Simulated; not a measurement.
The elements of this relaxed trial crystal are hidden behind letters.

```
lattice vectors (Å)
  -1.7372    2.6927    4.8215
   1.7372   -2.6927    4.8215
   1.7372    2.6927   -4.8215
fractional positions
X 0.8268 0.3268 0.5000
X 0.1732 0.6732 0.5000
Z 0.3431 0.3431 0.0000
Z 0.6569 0.6569 0.0000
Q 0.5000 0.0000 0.5000
```

These are results of DFT PBE, scalar-relativistic, plane waves, PAW, not measurements. The final run on the 5-atom cell used 420 eV, a Γ-centred 10×10×10 mesh, 0.10 eV smearing and no spin polarisation.

* Space group: Immm (No. 71)
* Conventional cell: a = 3.474 Å, b = 5.385 Å, c = 9.643 Å
* Volume per atom: 18.04 Å³
* Density: 8.73 g/cm³
* Formation energy: +0.28 eV/atom
* Gap on the 10×10×10 mesh of the 5-atom cell: 0 eV (a metal)

Energies are uncorrected and count from the elements' standard states at the same level.

Question: X is a p-block element of period 3, Z is a d-block element of period 6 and Q is a p-block element of period 2. Which elements are they?

Answer: X = S, Z = Au, Q = O, so the formula is Au2S2O. Density times volume gives a mean mass of 8.73 × 18.04/1.6605 = 94.8 u per atom, and this set has 94.8 u. S is surrounded by 2 Au at 2.39 Å and 2 Au at 2.70 Å; Au has 2 O at 2.30 Å, 2 S at 2.39 Å, 2 S at 2.70 Å and 1 Au at 3.03 Å; O has 4 Au at 2.30 Å. Other sets within the hints have nearly the same mass, so mass alone doesn't settle it; this one was computed.

Spin–orbit coupling, which can matter for Au, is left out. Symmetry constrained the relaxation, so the result can be a saddle point. Another cell of the same search, in P4mm, lies 293 meV/atom lower, so this cell isn't the stable form at this level.

Wall times with 5 atoms in the input, where recorded: PBE single point (2 runs), 28 s each; PBE cell relaxation (3 runs), 42 s to 3 min each. They ran on one thread of Arm Neoverse V1. Launch command: `dft run input.yaml --threads 1 --pin off --max-ram 2560MiB --backend cpu --events-out ev --progress --plain --runs-dir out`. Each time covers all that its run computed. The hosts were shared, and the program was a development build.
